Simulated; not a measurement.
input.yaml

```yaml
crystal:
  lattice:
    - [3.5392700426, 0.0, 0.0]
    - [-1.7696350213, 3.0650977678, 0.0]
    - [0.0, 0.0, 5.5248319794]
  atoms:
    - { symbol: "Y", position: [0.3333333333, 0.6666666667, 0.25] }
    - { symbol: "Y", position: [0.6666666667, 0.3333333333, 0.75] }
hamiltonian:
  xc: lda
  pseudopotentials:
    kind: paw
    paw:
      "Y": "pseudopotentials/Y.paw"
basis:
  ecutwfc: 420
  fft_grid_basis: typed
kpoints:
  mp_grid: { grid: [10, 10, 6], shift: [0, 0, 0] }
magnetization:
  spin_polarized: false
scf:
  occupations: { method: methfessel_paxton, width: 0.2 }
  lower_state_search: "off"
output:
  stress: true
```

Output

```
Warning: the record states the generating functional pbe (its physics header spells it `PBE`), which answers neither for hamiltonian.xc's functional nor for the lda family's — results may be inconsistent (PPs are generated against a specific XC)
Engine: dft, x86_64-unknown-linux-gnu
Pseudopotentials: kind: paw
Pseudopotential: Y, paw, valence charge 11, recommended cutoff 420 eV (normal) 
Functional definition: SPW92
  exchange = slater_x
  correlation = pw_c
Crystal: 2 atoms, lattice volume = 59.935 Å³
Basis set: ecut = 420 eV, 1153 PW (Γ)
Bands: 15, of which v1, the nominal top of the filled ones, is band 11 counted from 1 (10 counted from 0)
Symmetry: 24 space group operations
Space group: P63/mmc (ITA 194), of the structure as read, at distance tolerance 3.9e-5 Å
k-points: 56 of 600
Non-local potential: Y, projectors of the file, l = 0: 3, l = 1: 2, l = 2: 2, l = 3: 1
PAW form: soft (Blöchl's): semilocal exchange-correlation on the pseudo side does not see the compensation charge
PAW frozen core: Y, regenerated for the run's functional, and the local potential with it (the file was generated under x = pbe(κ = 0.804, μ = 0.2195149727645171), c = pbe(β = 0.06672455060314922))
PAW one-centre angular grid: Y, 590 points (default); XC on 64 Gauss nodes
Initial density: superposition of atomic densities (neutral atoms: chi_scale 0, normalization atom), corrected by the library's trained network
Initial wavefunctions: pseudopotential atomic-orbital guess
Functional: x = slater, c = lda
SCF iter   1: F=—  HF=-7491.117565 eV  |F-HF|=—  |Δ(HF+E_count)|=         —  Δρ=5.27e-3  dr2=5.02e-3  ethr=1.77e-3  ⟨swp⟩=4.7  Hψ=3726  notcnv=0
SCF iter   2: F=—  HF=-7491.116131 eV  |F-HF|=—  |Δ(HF+E_count)|=   1.43e-3  S|Δr|=    0.00e0  Δρ=2.80e-3  dr2=1.61e-3  ethr=2.28e-5  ⟨swp⟩=2.0  Hψ=1593  notcnv=0
SCF iter   3: F=—  HF=-7491.115895 eV  |F-HF|=—  |Δ(HF+E_count)|=   2.35e-4  S|Δr|=    0.00e0  Δρ=3.02e-4  dr2=4.51e-5  ethr=7.31e-6  ⟨swp⟩=3.0  Hψ=1453  notcnv=0
SCF iter   4: F=—  HF=-7491.115888 eV  |F-HF|=—  |Δ(HF+E_count)|=   7.24e-6  S|Δr|=    0.00e0  Δρ=1.09e-4  dr2=7.25e-6  ethr=2.05e-7  ⟨swp⟩=2.0  Hψ=1344  notcnv=0
SCF iter   5: F=—  HF=-7491.115888 eV  |F-HF|=—  |Δ(HF+E_count)|=   6.79e-7  S|Δr|=    0.00e0  Δρ=1.83e-5  dr2=2.48e-7  ethr=3.29e-8  ⟨swp⟩=2.6  Hψ=1311  notcnv=0
SCF iter   6: F=-7491.115887 eV  HF=-7491.115887 eV  |F-HF|=1.49e-8  |Δ(HF+E_count)|=   6.09e-8  S|Δr|=    0.00e0  Δρ=6.28e-6  dr2=2.03e-8  ethr=4.55e-10  ⟨swp⟩=4.0  Hψ=2589  notcnv=0
SCF 1 converged in 6 iterations: F = -7491.115887 eV  dr2 = 2.03e-8
SCF converged after 6 iterations
Stability not checked: this state was not tested for a lower state beside it, because cold or Methfessel-Paxton smearing, or corrected tetrahedra, fill the levels in a way that the test cannot read (fill_not_monotonic; see scf.lower_state_search)
Free energy (F): -7491.115887 eV
Harris-Foulkes:  -7491.115887 eV  (|F-HF|=1.49e-8)
Internal energy: -7491.117156 eV  (E = F + TS)
E sigma→0 (E₀):  -7491.116205 eV
Entropy (-TS):   0.001269 eV (0.634 meV/atom)
Fermi energy:    10.166012 eV
--- Per-component energies (eV) ---
  E_band       = -221.245618
  E_kinetic    = 612.639168
  E_local      = -1170.416306  (includes V_loc(G=0)·N_el)
  E_nonlocal   = 108.885860
  E_hartree    = 369.190933
  E_xc         = -343.461401
  E_vxc        = -397.142395  (∫ρ·V_xc dr)
  E_paw        = -5448.977579  (= ΣΔE_a)
  E_vpaw       = -113.589330  (= ΣTr[D̂ρ^β])
  E_aug_tail   = 0.000003  (compensation charges beyond the density's cutoff)
  E_ewald      = -1619.637006
  E_core_change = 0.659172  (= ΣΔE_core)
  E_smearing   = 0.001269  (= −TS)
  E_closure    = -0.000000  (closes the sum)
  Σ components = -7491.115887   (vs F -7491.115887, Δ=0.00e0)
--- Stress (GPa, compression-positive) ---
        0.081754       0.000000       0.000000
        0.000000       0.081754       0.000000
        0.000000       0.000000      -0.371155
  P = ⅓ Tr σ = -0.0692 GPa (-0.692 kbar)
```

Launched by

```sh
dft run input.yaml --threads 2 --pin off --max-ram 5120MiB --backend cpu --events-out ev --progress --plain --runs-dir out
```

On 2 threads of Intel(R) Xeon(R) Platinum 8259CL CPU @ 2.50GHz (Skylake/Cascade Lake) (shared host) this took about 1.2 s of wall time and 2.2 s of CPU time, with 0.39 GiB at the peak.
